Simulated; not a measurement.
Put SrAlInC₆N₆ in F-43m (No. 216): Sr on 4c; Al on 4b; In on 4a; C on 24f; N on 24f. The guess for SrAlInC₆N₆ was made by a generator: cyanide-bridged rock-salt net of two metals, 1 guest cations a cell.

These are results of an electronic-structure code, DFT PBE, scalar-relativistic, plane waves, PAW, not measurements. Cutoff 420 eV, Γ-centred mesh, Gaussian smearing, no spin polarisation.

The zero of energy is the elements' standard structures at the same level (N₂ as a molecule); no fitted shifts are applied.

Q: Which cell and coordinates does it relax to?

A:

Space group F-43m (No. 216). a = 10.944 Å, b = 10.944 Å, c = 10.944 Å, α = 90.00°, β = 90.00°, γ = 90.00°
```
atom  site  symmetry       x       y       z
  Sr    4c      -43m  0.2500  0.2500  0.2500
  Al    4b      -43m  0.5000  0.0000  0.0000
  In    4a      -43m  0.0000  0.0000  0.0000
   C   24f      2.mm  0.2139  0.0000  0.0000
   N   24f      2.mm  0.3211  0.0000  0.0000
```

Around Sr lie 12 C at 3.89 Å and 12 N at 3.95 Å (long against covalent radii, as for large ions); Al is surrounded by 6 N at 1.96 Å; In is surrounded by 6 C at 2.34 Å; C is surrounded by 1 N at 1.17 Å, 1 In at 2.34 Å, 1 Al at 3.13 Å, 4 C at 3.31 Å, 4 N at 3.69 Å and 2 Sr at 3.89 Å; N has 1 C at 1.17 Å, 1 Al at 1.96 Å, 4 N at 2.77 Å, 1 In at 3.51 Å, 4 C at 3.69 Å, 1 N at 3.92 Å and 2 Sr at 3.95 Å. Another local minimum with the same sites may exist.

Q: And its energy and gap?

A: The energy over the elements is +0.30 eV/atom and the gap on the 6×6×6 mesh of the 15-atom cell is 0.07 eV by band count, less than the smearing, so the run treats it as a metal. A positive value: parting into the elements would lower its energy.

The last run used Gaussian smearing of 0.10 eV. The reference form of C is held partly by dispersion forces, which this level lacks. A structure relaxed within its symmetry needn't be a true minimum.

Wall times with 15 atoms in the input, where recorded: PBE single point (3 runs), 5.8 to 26 s each; PBE cell relaxation (2 runs), 29 to 53 s each. They ran on one thread of Intel Xeon 6975P-C (Granite Rapids). Launch command: `dft run input.yaml --threads 1 --pin off --max-ram 2560MiB --backend cpu --events-out ev --progress --plain --runs-dir out`. Each time covers all that its run computed. The hosts were shared, and the program was a development build.
